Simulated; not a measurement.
A relaxed cell of Zn₃CdS₄ is given with its symmetry left out. The cell was found from a structure generator's guess, not taken from experiment.

Theory: DFT PBE, scalar-relativistic, plane waves, PAW. Cutoff 420 eV, Γ-centred mesh, Gaussian smearing, no spin polarisation.

```cif
data_structure
_symmetry_space_group_name_H-M 'P 1'
_symmetry_Int_Tables_number 1
_cell_length_a 3.9201
_cell_length_b 3.9201
_cell_length_c 12.9608
_cell_angle_alpha 90.000
_cell_angle_beta 90.000
_cell_angle_gamma 120.000
_cell_volume 172.49
loop_
_atom_site_label
_atom_site_type_symbol
_atom_site_fract_x
_atom_site_fract_y
_atom_site_fract_z
_atom_site_occupancy
Zn1 Zn 0.33333 0.66667 0.50265 1
Zn2 Zn 0.66667 0.33333 0.26196 1
Zn3 Zn 0.66667 0.33333 0.74279 1
Cd1 Cd 0.33333 0.66667 0.00642 1
S1 S 0.33333 0.66667 0.20319 1
S2 S 0.33333 0.66667 0.68477 1
S3 S 0.66667 0.33333 0.44404 1
S4 S 0.66667 0.33333 0.92417 1
```

The zero of energy is the elements' standard structures at the same level; no fitted shifts are applied.

Task: What space group does it have?

Result: P3m1 (No. 156), with Zn and Cd ordered on wurtzite sites. Conventional cell: a = 3.920 Å, c = 12.961 Å. Around Zn on its first site lie 4 S at 2.36–2.39 Å; Zn on its second site is surrounded by 4 S at 2.36–2.39 Å; Cd has 4 S at 2.50–2.55 Å; S on its first site has 3 Zn at 2.39 Å and 1 Cd at 2.55 Å; 4 more sites not described.

Task: How far does it lie from the elements in energy?

Result: −0.757 eV/atom.

Task: Is it a metal?

Result: No, the gap on the 12×12×2 mesh is 1.53 eV.

The last run used a 12×12×2 mesh (in the run's order of axes) for its 8-atom cell and Gaussian smearing of 0.02 eV. Kohn–Sham gaps at this level usually fall short of measured ones. The reference form of S is held partly by dispersion forces, which this level lacks. A structure relaxed within its symmetry needn't be a true minimum. Another cell of Zn3CdS4 relaxed alike, in Pmm2, lies 13 meV/atom lower, so this cell isn't the stable form at this level.

Wall times with 8 atoms in the input, where recorded: PBE single point, 11 s; PBE cell relaxation (3 runs), 75 s to 4 min each. They ran on one thread of Arm Neoverse V1. Launch command: `dft run input.yaml --threads 1 --pin off --max-ram 2560MiB --backend cpu --events-out ev --progress --plain --runs-dir out`. This isn't a like-for-like benchmark. The hosts were shared with other jobs. The program was a development build.
